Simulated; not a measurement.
Method: DFT PBE, scalar-relativistic, plane waves, PAW. The screen uses 420 eV, coarse Γ-centred meshes (up to 0.6 Å⁻¹ on the start cell), Gaussian smearing of 0.2 eV, tolerances of 0.08 eV/Å and 0.8 GPa and 16 steps at most, with the symmetry of each start kept. No spin polarisation. Energies are free energies per atom, good to about 0.1 eV/atom between metallic cells, end volumes are rough, and groups of ends are read at 0.1 Å.

Two trial cells of YLu2O4, not yet relaxed:

A.

```
Y Lu O
1.0
     2.91596   -3.01422    0.00000
     2.91596    3.01422    0.00000
     0.00000    0.00000    6.20204
Y Lu O
1 2 4
Cartesian
  2.9160 0.0000 3.5694
  1.4580 1.5071 5.0151
  1.4580 -1.5071 5.0151
  1.4580 1.5071 1.7443
  1.4580 -1.5071 1.7443
  2.9160 0.0000 0.1898
  0.0000 0.0000 0.9081
```

B.

```
Y Lu O
1.0
     2.49640   -2.81011    0.00000
     2.49640    2.81011    0.00000
     0.00000    0.00000    8.88073
Y Lu O
1 2 4
Direct
  0.50000 0.50000 0.50000
  0.00000 0.00000 0.00000
  0.50000 0.50000 0.00000
  0.50000 0.00000 0.00000
  0.00000 0.50000 0.00000
  0.50000 0.00000 0.50000
  0.00000 0.50000 0.50000
```

Problem. Does the order of the two change on relaxation?

Solution. As given, B is lower by 0.90 eV/atom. Relaxed, A is lower by 0.70 eV/atom, so the order turns round. A goes from Cmm2 at 15.6 Å³/atom to P4mm at 19.4 Å³/atom and gains 3.55 eV/atom. B goes from Cmmm at 17.8 Å³/atom to P4/mmm at 18.2 Å³/atom and gains 1.95 eV/atom. The closest pair in A goes from O–O at 2.26 Å to Lu–O at 2.04 Å. The closest pair in B goes from Lu–O and Y–O at 1.88 Å to Lu–O and Y–O at 2.21 Å. At the end: counting O atoms around Lu and Y (those within 1.25 times the shortest such distance or 1.15 times the sum of covalent radii, 1.27 where that leaves under three; a plus sign parts nearer from farther groups), A has Y 5, Lu 1+4 and B has Y 4, Lu 4. The lowest end among all the guesses of this search lies 0.28 eV/atom under the better of the two.

Time and hardware: of two of the runs behind this (PBE cell relaxation; inputs of 7 atoms), the shorter took 2.4 min of wall time and the longer 4.3 min, on one thread of Arm Neoverse V2. Launch command: `dft run input.yaml --threads 1 --pin off --max-ram 2560MiB --backend cpu --events-out ev --progress --plain --runs-dir out`. The hosts were shared with other jobs. The program was a development build.
